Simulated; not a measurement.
Method: DFT PBE, scalar-relativistic, plane waves, PAW. All cells share a 420 eV cutoff and Γ-centred k meshes spaced at most about 0.3 Å⁻¹ (about 0.25 or finer for metals, 2π included). No spin polarisation.

All energies are static (0 K, no zero-point motion).

Question: Order these relaxed structures of Hg₂P by energy, lowest first, with the energy over the lowest of them.
A.

```cif
data_structure
_symmetry_space_group_name_H-M 'Fm-3m'
_symmetry_Int_Tables_number 225
_cell_length_a 6.6237
_cell_length_b 6.6237
_cell_length_c 6.6237
_cell_angle_alpha 90.000
_cell_angle_beta 90.000
_cell_angle_gamma 90.000
_cell_volume 290.61
loop_
_atom_site_label
_atom_site_type_symbol
_atom_site_symmetry_multiplicity
_atom_site_Wyckoff_symbol
_atom_site_fract_x
_atom_site_fract_y
_atom_site_fract_z
_atom_site_occupancy
Hg1 Hg 8 c 0.25000 0.75000 0.75000 1
P1 P 4 a 0.00000 0.00000 0.00000 1
```

B.

```cif
data_structure
_symmetry_space_group_name_H-M 'Pnnm'
_symmetry_Int_Tables_number 58
_cell_length_a 5.6457
_cell_length_b 6.4638
_cell_length_c 4.0916
_cell_angle_alpha 90.000
_cell_angle_beta 90.000
_cell_angle_gamma 90.000
_cell_volume 149.32
loop_
_atom_site_label
_atom_site_type_symbol
_atom_site_symmetry_multiplicity
_atom_site_Wyckoff_symbol
_atom_site_fract_x
_atom_site_fract_y
_atom_site_fract_z
_atom_site_occupancy
Hg1 Hg 4 g 0.22192 0.36156 0.00000 1
P1 P 2 a 0.00000 0.00000 0.00000 1
```

C.

```cif
data_structure
_symmetry_space_group_name_H-M 'P4/mmm'
_symmetry_Int_Tables_number 123
_cell_length_a 3.8284
_cell_length_b 3.8284
_cell_length_c 5.3449
_cell_angle_alpha 90.000
_cell_angle_beta 90.000
_cell_angle_gamma 90.000
_cell_volume 78.34
loop_
_atom_site_label
_atom_site_type_symbol
_atom_site_symmetry_multiplicity
_atom_site_Wyckoff_symbol
_atom_site_fract_x
_atom_site_fract_y
_atom_site_fract_z
_atom_site_occupancy
Hg1 Hg 1 a 0.00000 0.00000 0.00000 1
Hg2 Hg 1 d 0.50000 0.50000 0.50000 1
P1 P 1 c 0.50000 0.50000 0.00000 1
```

D.

```cif
data_structure
_symmetry_space_group_name_H-M 'Fd-3m:1'
_symmetry_Int_Tables_number 227
_cell_length_a 11.9076
_cell_length_b 11.9076
_cell_length_c 11.9076
_cell_angle_alpha 90.000
_cell_angle_beta 90.000
_cell_angle_gamma 90.000
_cell_volume 1688.39
loop_
_atom_site_label
_atom_site_type_symbol
_atom_site_symmetry_multiplicity
_atom_site_Wyckoff_symbol
_atom_site_fract_x
_atom_site_fract_y
_atom_site_fract_z
_atom_site_occupancy
Hg1 Hg 16 c 0.12500 0.12500 0.12500 1
P1 P 8 a 0.50000 0.00000 0.50000 1
```

Answer: B (0 meV/atom), C (14 meV/atom), D (72 meV/atom), A (117 meV/atom). Forms: B anti-CaCl2 type, Pnnm; C P4/mmm; D anti-beta-cristobalite type, Fd-3m; A anti-fluorite type, Fm-3m. Counting P atoms around Hg (those within 1.25 times the shortest such distance or 1.15 times the sum of covalent radii; the shortest distance is added where it is long for a bond; a slash parts the counts of unlike sites): B has Hg 3; C has Hg 2/4; D has Hg 2; A has Hg 4 from 2.9 Å. All come from invented guesses. Even the lowest of the cells shown lies +0.23 eV/atom against the elements.

For metals, differences of a few meV/atom aren't resolved. These runs have no spin–orbit coupling, which can matter for Hg. In P4/mmm, Fm-3m an odd number of electrons in the primitive cell allows no gap without spin; a larger cell or a magnetic state could open one. Cells relaxed within their symmetry can be saddle points. Some structure types and database cells were kept out of the candidates from the start, so a known form may be missing.
